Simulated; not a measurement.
All numbers below come from an electronic-structure code, DFT PBE, scalar-relativistic, plane waves, PAW. All cells share a 420 eV cutoff and Γ-centred k meshes spaced at most about 0.3 Å⁻¹ (about 0.25 or finer for metals, 2π included). No spin polarisation in the final relaxations.

These are static total energies at zero pressure. All come from trial cells, and lower structures may exist.

Question: These unrelaxed guesses for SrAg2B2 are each relaxed within their symmetry. Order them by the energy at which they end, lowest first.
1.

```cif
data_structure
_symmetry_space_group_name_H-M 'P-3m1'
_symmetry_Int_Tables_number 164
_cell_length_a 4.1049
_cell_length_b 4.1049
_cell_length_c 6.4055
_cell_angle_alpha 90.000
_cell_angle_beta 90.000
_cell_angle_gamma 120.000
_cell_volume 93.47
loop_
_atom_site_label
_atom_site_type_symbol
_atom_site_symmetry_multiplicity
_atom_site_Wyckoff_symbol
_atom_site_fract_x
_atom_site_fract_y
_atom_site_fract_z
_atom_site_occupancy
Sr1 Sr 1 b 0.00000 0.00000 0.50000 1
Ag1 Ag 2 d 0.33333 0.66667 0.14490 1
B1 B 2 d 0.33333 0.66667 0.75788 1
```

2.

```cif
data_structure
_symmetry_space_group_name_H-M 'Pmmn:1'
_symmetry_Int_Tables_number 59
_cell_length_a 3.3018
_cell_length_b 13.2231
_cell_length_c 3.2976
_cell_angle_alpha 90.000
_cell_angle_beta 90.000
_cell_angle_gamma 90.000
_cell_volume 143.97
loop_
_atom_site_label
_atom_site_type_symbol
_atom_site_symmetry_multiplicity
_atom_site_Wyckoff_symbol
_atom_site_fract_x
_atom_site_fract_y
_atom_site_fract_z
_atom_site_occupancy
Sr1 Sr 2 a 0.00000 0.00000 0.75319 1
Ag1 Ag 4 e 0.00000 0.16260 0.75097 1
B1 B 4 e 0.00000 0.65154 0.74641 1
```

3.

```cif
data_structure
_symmetry_space_group_name_H-M 'I4/mmm'
_symmetry_Int_Tables_number 139
_cell_length_a 5.4993
_cell_length_b 5.4993
_cell_length_c 6.1066
_cell_angle_alpha 90.000
_cell_angle_beta 90.000
_cell_angle_gamma 90.000
_cell_volume 184.68
loop_
_atom_site_label
_atom_site_type_symbol
_atom_site_symmetry_multiplicity
_atom_site_Wyckoff_symbol
_atom_site_fract_x
_atom_site_fract_y
_atom_site_fract_z
_atom_site_occupancy
Sr1 Sr 2 a 0.00000 0.00000 0.00000 1
Ag1 Ag 4 c 0.00000 0.50000 0.00000 1
B1 B 4 e 0.00000 0.00000 0.35770 1
```

4.

```cif
data_structure
_symmetry_space_group_name_H-M 'I4/mmm'
_symmetry_Int_Tables_number 139
_cell_length_a 4.0228
_cell_length_b 4.0228
_cell_length_c 9.9679
_cell_angle_alpha 90.000
_cell_angle_beta 90.000
_cell_angle_gamma 90.000
_cell_volume 161.31
loop_
_atom_site_label
_atom_site_type_symbol
_atom_site_symmetry_multiplicity
_atom_site_Wyckoff_symbol
_atom_site_fract_x
_atom_site_fract_y
_atom_site_fract_z
_atom_site_occupancy
Sr1 Sr 2 a 0.00000 0.00000 0.00000 1
Ag1 Ag 4 e 0.00000 0.00000 0.37500 1
B1 B 4 d 0.00000 0.50000 0.25000 1
```

Answer: 4 (ends in I4/mmm, 0 meV/atom), 1 (ends in P-3m1, 54 meV/atom), 2 (ends in I4/mmm, 261 meV/atom), 3 (ends in I4/mmm, 0.53 eV/atom). Even the lowest end lies +0.56 eV/atom against the elements.

Cells relaxed within their symmetry can be saddle points. Some candidate types were left out of the draw beforehand, so a known form may be missing.

Run times: 4 of the runs behind this (PBE cell relaxation; inputs of 5 atoms) needed 54 s to 3.1 min of wall time each, on one thread of Intel Xeon Platinum 8488C (Sapphire Rapids). Launch command: `dft run input.yaml --threads 1 --pin off --max-ram 2560MiB --backend cpu --events-out ev --progress --plain --runs-dir out`. The hosts were shared with other jobs. The program was a development build.
